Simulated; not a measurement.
## Relaxing P2W

Computed with an electronic-structure code, DFT PBE, scalar-relativistic, plane waves, PAW. Cutoff 420 eV, Γ-centred k mesh, Gaussian smearing, no spin polarisation in the final step.

P2W was placed on the fluorite structure type (Fm-3m, No. 225), with W in place of Ca, P in place of F, at a guessed volume.

```
P W
1.0
     0.00000    2.79004    2.79004
     2.79004    0.00000    2.79004
     2.79004    2.79004    0.00000
P W
2 1
Direct
  0.25000 0.25000 0.25000
  0.75000 0.75000 0.75000
  0.00000 0.00000 0.00000
```

Cell and atoms relax at zero pressure; the relaxation can't lower the symmetry of the start. After a coarse first stage the cell is made exact in the group found at 0.06 Å.

Formation energies are uncorrected and refer to the elements' standard structures at the same level.

Describe the relaxed structure.

It keeps Fm-3m (No. 225). The result has the fluorite structure. Conventional cell: a = 5.863 Å. P is coordinated by 4 W at 2.54 Å and 6 P at 2.93 Å; around W lie 8 P at 2.54 Å.

```cif
data_structure
_symmetry_space_group_name_H-M 'Fm-3m'
_symmetry_Int_Tables_number 225
_cell_length_a 5.8629
_cell_length_b 5.8629
_cell_length_c 5.8629
_cell_angle_alpha 90.000
_cell_angle_beta 90.000
_cell_angle_gamma 90.000
_cell_volume 201.53
loop_
_atom_site_label
_atom_site_type_symbol
_atom_site_symmetry_multiplicity
_atom_site_Wyckoff_symbol
_atom_site_fract_x
_atom_site_fract_y
_atom_site_fract_z
_atom_site_occupancy
P1 P 8 c 0.25000 0.75000 0.75000 1
W1 W 4 a 0.00000 0.00000 0.00000 1
```

What are its volume, energy, density and gap?

The volume per atom is 16.79 Å³ and the density is 8.10 g/cm³. The energy over the elements is 0.29 eV/atom and the gap on the 12×12×12 mesh is 0 eV (a metal).

The final run used a 12×12×12 mesh on its 3-atom cell and 0.10 eV smearing. The k mesh leaves about 4 meV/atom of noise in metals. Spin–orbit coupling is left out. A structure relaxed within its symmetry needn't be a true minimum.

Run times: 5 timed runs behind this took 1.1 to 16 s of wall time each (median 3.6 s), on one thread (processor not recorded). Of these: PBE single point, 1.1 s; PBE cell relaxation (2 runs), 3.6 to 16 s each. The times give a sense of scale, and aren't a controlled comparison. The program was a development build.
